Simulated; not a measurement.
The calculation used DFT PBE, scalar-relativistic, plane waves, PAW. The final run on the 12-atom cell used 420 eV, a Γ-centred 12×12×1 mesh, 0.02 eV smearing and no spin polarisation.

Formation energies are uncorrected and count from the elements' standard states at the same level.

**Question.** Propose a candidate for a hexagonal semiconductor that holds Se and 2 more elements, with a gap near 1.2 eV, a formation energy near −0.65 eV/atom and a density near 6.3 g/cm³, in a cell of 12 atoms.

**Answer.** Mo3WSe8, space group P-6m2 (No. 187). Around Mo on a site of symmetry -6m2 lie 6 Se at 2.54 Å; around Mo on a site of symmetry 3m lie 6 Se at 2.54 Å; W is surrounded by 6 Se at 2.55 Å; Se on its first site is surrounded by 3 Mo at 2.54 Å; 3 more sites not described.

```yaml
crystal:
  lattice:
    - [3.32070, 0.00000, 0.00000]
    - [-1.66035, 2.87581, 0.00000]
    - [0.00000, 0.00000, 30.33386]
  atoms:
    - { symbol: Mo, position: [0.66667, 0.33333, 0.00000] }
    - { symbol: Mo, position: [0.33333, 0.66667, 0.75045] }
    - { symbol: Mo, position: [0.33333, 0.66667, 0.24955] }
    - { symbol: W, position: [0.66667, 0.33333, 0.50000] }
    - { symbol: Se, position: [0.33333, 0.66667, 0.05501] }
    - { symbol: Se, position: [0.33333, 0.66667, 0.55532] }
    - { symbol: Se, position: [0.66667, 0.33333, 0.80547] }
    - { symbol: Se, position: [0.66667, 0.33333, 0.30456] }
    - { symbol: Se, position: [0.33333, 0.66667, 0.94499] }
    - { symbol: Se, position: [0.33333, 0.66667, 0.44468] }
    - { symbol: Se, position: [0.66667, 0.33333, 0.69544] }
    - { symbol: Se, position: [0.66667, 0.33333, 0.19453] }
```

* Volume per atom: 24.1 Å³
* Density: 6.3 g/cm³
* Formation energy: −0.653 eV/atom
* Gap on the 12×12×1 mesh of the 12-atom cell: 1.22 eV

It was reached by relaxing an invented guess, and it needn't be the stable form of this composition. The answer needn't be unique; the calculation gave this one.

No dispersion correction is applied, so the spacing and binding between layers, chains or molecules are poorly described. Spin–orbit coupling, which can matter for W, is left out. Kohn–Sham gaps at this level usually fall short of measured ones. The reference form of Se is held partly by dispersion forces, which this level lacks. Symmetry constrained the relaxation, so the result can be a saddle point.

Wall times with 12 atoms in the input, where recorded: PBE single point, 23 s; PBE cell relaxation (2 runs), 95 s to 2.9 min each. They ran on 4 threads of Arm Neoverse V2. Launch command: `dft run input.yaml --threads 4 --pin off --max-ram 8192MiB --backend cpu --events-out ev --progress --plain --runs-dir out`. The times give a sense of scale, and aren't a controlled comparison. The hosts were shared, and the program was a development build.
